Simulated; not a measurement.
The calculation used DFT PBE, scalar-relativistic, plane waves, PAW. Each cell gets a short relaxation within its symmetry: 420 eV, a coarse mesh through Γ, smearing of 0.2 eV, at most 16 steps to 0.08 eV/Å and 0.8 GPa. No spin polarisation. Energies are free energies per atom, good to about 0.1 eV/atom between metallic cells, end volumes are rough, and groups of ends are read at 0.1 Å.

Two trial cells of HfC4, not yet relaxed:

Cell 1.

```cif
data_structure
_symmetry_space_group_name_H-M 'P-43m'
_symmetry_Int_Tables_number 215
_cell_length_a 4.2614
_cell_length_b 4.2614
_cell_length_c 4.2614
_cell_angle_alpha 90.000
_cell_angle_beta 90.000
_cell_angle_gamma 90.000
_cell_volume 77.39
loop_
_atom_site_label
_atom_site_type_symbol
_atom_site_symmetry_multiplicity
_atom_site_Wyckoff_symbol
_atom_site_fract_x
_atom_site_fract_y
_atom_site_fract_z
_atom_site_occupancy
Hf1 Hf 1 a 0.00000 0.00000 0.00000 1
C1 C 4 e 0.25000 0.25000 0.25000 1
```

Cell 2.

```cif
data_structure
_symmetry_space_group_name_H-M 'Pmmm'
_symmetry_Int_Tables_number 47
_cell_length_a 4.4329
_cell_length_b 5.0749
_cell_length_c 5.4009
_cell_angle_alpha 90.000
_cell_angle_beta 90.000
_cell_angle_gamma 90.000
_cell_volume 121.50
loop_
_atom_site_label
_atom_site_type_symbol
_atom_site_symmetry_multiplicity
_atom_site_Wyckoff_symbol
_atom_site_fract_x
_atom_site_fract_y
_atom_site_fract_z
_atom_site_occupancy
Hf1 Hf 1 f 0.50000 0.50000 0.00000 1
Hf2 Hf 1 a 0.00000 0.00000 0.00000 1
C1 C 4 z 0.83333 0.25000 0.50000 1
C2 C 2 l 0.66667 0.50000 0.50000 1
C3 C 2 j 0.66667 0.00000 0.50000 1
```

**Question.** Which is lower as given, and which after relaxing?

**Answer.** As given, cell 2 is lower by 4.24 eV/atom. Relaxed, cell 2 is lower by 0.87 eV/atom, so the order holds. Cell 1 goes from P-43m at 15.5 Å³/atom to P-43m at 10.1 Å³/atom and gains 3.56 eV/atom. Cell 2 goes from Pmmm at 12.2 Å³/atom to Pmmm at 9.8 Å³/atom and gains 0.18 eV/atom. The closest pair in cell 1 goes from Hf–C at 1.85 Å to C–C at 1.54 Å. The closest pair in cell 2 goes from C–C at 1.47 Å to C–C at 1.44 Å. At the end: counting C atoms around Hf (those within 1.25 times the shortest such distance or 1.15 times the sum of covalent radii; a plus sign parts nearer from farther groups; a slash parts the counts of unlike sites), cell 1 has Hf 4 and cell 2 has Hf 12/4+8. Cell 1 holds C–C units of three or more atoms (shortest 1.54 Å); cell 2 holds C–C nets (shortest 1.44 Å).

These runs have no spin–orbit coupling, which can matter for Hf.

Time and hardware: of two of the runs behind this (PBE cell relaxation; inputs of 5 to 10 atoms), the shorter took 20 s of wall time and the longer 50 s, on one thread of Intel Xeon Platinum 8488C (Sapphire Rapids). Launch command: `dft run input.yaml --threads 1 --pin off --max-ram 2560MiB --backend cpu --events-out ev --progress --plain --runs-dir out`. The hosts were shared, and the program was a development build.
